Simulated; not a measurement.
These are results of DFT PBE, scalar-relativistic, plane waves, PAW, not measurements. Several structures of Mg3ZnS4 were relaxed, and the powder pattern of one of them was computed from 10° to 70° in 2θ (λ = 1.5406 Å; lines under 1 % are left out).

Cu Kα1 powder pattern (kinematic, no thermal factors).
```tsv
2θ (°)	relative intensity
15.71	17
22.29	13
27.39	100
35.60	6
39.13	6
45.49	68
48.42	4
51.23	3
53.92	40
59.06	3
61.53	3
66.30	10
68.61	2
```

Task: Which structure gives it?
A.

```
Mg Zn S
1.0
    -2.60321    2.60321    5.19274
     2.60321   -2.60321    5.19274
     2.60321    2.60321   -5.19274
Mg Zn S
3 1 4
Direct
  0.75000 0.25000 0.50000
  0.25000 0.75000 0.50000
  0.50000 0.50000 0.00000
  0.00000 0.00000 0.00000
  0.50000 0.00000 0.50000
  0.00000 0.50000 0.50000
  0.24561 0.24561 0.00000
  0.75439 0.75439 0.00000
```

B.

```
Mg Zn S
1.0
     5.20155    0.00000    0.00000
     0.00000    5.20155    0.00000
     0.00000    0.00000    5.20155
Mg Zn S
3 1 4
Direct
  0.00000 0.00000 0.50000
  0.50000 0.00000 0.00000
  0.00000 0.50000 0.00000
  0.50000 0.50000 0.50000
  0.50000 0.50000 0.00000
  0.00000 0.50000 0.50000
  0.50000 0.00000 0.50000
  0.00000 0.00000 0.00000
```

C.

```
Mg Zn S
1.0
     5.63491    0.00000    0.00000
     0.00000    5.63491    0.00000
     0.00000    0.00000    5.63491
Mg Zn S
3 1 4
Direct
  0.50000 0.00000 0.50000
  0.50000 0.50000 0.00000
  0.00000 0.50000 0.50000
  0.00000 0.00000 0.00000
  0.24410 0.75590 0.75590
  0.24410 0.24410 0.24410
  0.75590 0.75590 0.24410
  0.75590 0.24410 0.75590
```

Result: C. Its strongest line, at 2θ = 27.39°, has d = λ/(2 sin θ) = 3.253 Å and is the (1 1 1) reflection of the conventional P-43m cell with a = 5.635 Å. The others have their strongest lines at 34.4° (A); 34.5° (B).

The cells needn't be stable.
